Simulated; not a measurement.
Theory: DFT PBE, scalar-relativistic, plane waves, PAW. Settings: cutoff 420 eV, Γ-centred meshes spaced at most about 0.3 Å⁻¹ (2π included), Gaussian smearing. No spin polarisation.

These are static total energies at zero pressure.

Two forms of Sn2PbS3 were relaxed alike.

A.

```cif
data_structure
_symmetry_space_group_name_H-M 'P-3m1'
_symmetry_Int_Tables_number 164
_cell_length_a 4.1739
_cell_length_b 4.1739
_cell_length_c 10.2287
_cell_angle_alpha 90.000
_cell_angle_beta 90.000
_cell_angle_gamma 120.000
_cell_volume 154.32
loop_
_atom_site_label
_atom_site_type_symbol
_atom_site_symmetry_multiplicity
_atom_site_Wyckoff_symbol
_atom_site_fract_x
_atom_site_fract_y
_atom_site_fract_z
_atom_site_occupancy
Sn1 Sn 2 d 0.33333 0.66667 0.66360 1
Pb1 Pb 1 a 0.00000 0.00000 0.00000 1
S1 S 2 d 0.66667 0.33333 0.82608 1
S2 S 1 b 0.00000 0.00000 0.50000 1
```

B.

```cif
data_structure
_symmetry_space_group_name_H-M 'I4/mmm'
_symmetry_Int_Tables_number 139
_cell_length_a 4.1773
_cell_length_b 4.1773
_cell_length_c 17.7205
_cell_angle_alpha 90.000
_cell_angle_beta 90.000
_cell_angle_gamma 90.000
_cell_volume 309.21
loop_
_atom_site_label
_atom_site_type_symbol
_atom_site_symmetry_multiplicity
_atom_site_Wyckoff_symbol
_atom_site_fract_x
_atom_site_fract_y
_atom_site_fract_z
_atom_site_occupancy
Sn1 Sn 4 e 0.50000 0.50000 0.16785 1
Pb1 Pb 2 a 0.00000 0.00000 0.00000 1
S1 S 4 e 0.50000 0.50000 0.32990 1
S2 S 2 b 0.50000 0.50000 0.00000 1
```

Question: Which arrangement of the elements on these sites is preferred, and by what margin?

Answer: They are level within the accuracy (under 1 meV/atom apart). The two share one framework of sites and differ in which element sits where. A has Sn and Pb ordered on rock salt sites, space group P-3m1 (No. 164), 25.7 Å³/atom and a gap of 0.16 eV on its mesh; B has Sn and Pb ordered on rock salt sites, space group I4/mmm (No. 139), 25.8 Å³/atom and a gap of 0.16 eV. Counting S atoms around Pb and Sn (those within 1.25 times the shortest such distance or 1.15 times the sum of covalent radii; the shortest distance is added where it is long for a bond), A has Sn 6 from 2.9 Å, Pb 6 from 3.0 Å and B has Sn 6, Pb 6. Both come from invented guesses. The lowest form computed isn't among them: it has space group Cmcm (No. 63), 25.8 Å³/atom and lies 10 meV/atom below the best shown.

These runs have no spin–orbit coupling, which can matter for Pb. Kohn–Sham gaps at this level usually fall short of measured ones. The missing spin–orbit coupling can work the other way here. Cells relaxed within their symmetry can be saddle points.
